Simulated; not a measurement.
**Piezoelectric tensor of GaO**

Theory: DFT PBE, scalar-relativistic, plane waves, PAW. Settings: 420 eV plane-wave cutoff, Γ-centred 12×12×12 mesh, fixed occupations. No spin polarisation.

Equilibrium structure at this level:
```
Ga O
1.0
     1.55043    0.89514    7.32093
    -1.55043    0.89514    7.32093
     0.00000   -1.79028    7.32093
Ga O
2 2
Direct
  0.05718 0.05718 0.05718
  0.94313 0.94313 0.94313
  0.75718 0.75718 0.75718
  0.57652 0.57652 0.57652
```

The cell was built by swapping an element in a database structure (itself possibly hypothetical) and relaxing; it need not be the stable form of this composition. The crystal is built of layers and no dispersion correction was added, so the binding between them is poorly described, and with it their spacing and whatever depends on it.

Problem. Give the clamped-ion proper piezoelectric stress tensor e_iJ (C/m², Voigt columns xx yy zz yz xz xy).

Solution.
```
x    0.00  0.00  0.00  0.00  0.00 -0.83
y   -0.83  0.83  0.00  0.00  0.00  0.00
z    0.00  0.00  0.01  0.00  0.00  0.00
```
Signs follow the orientation of the cell as given.

Cost: 1 run of about 13 core-minutes, on Arm Neoverse V2 (shared hosts).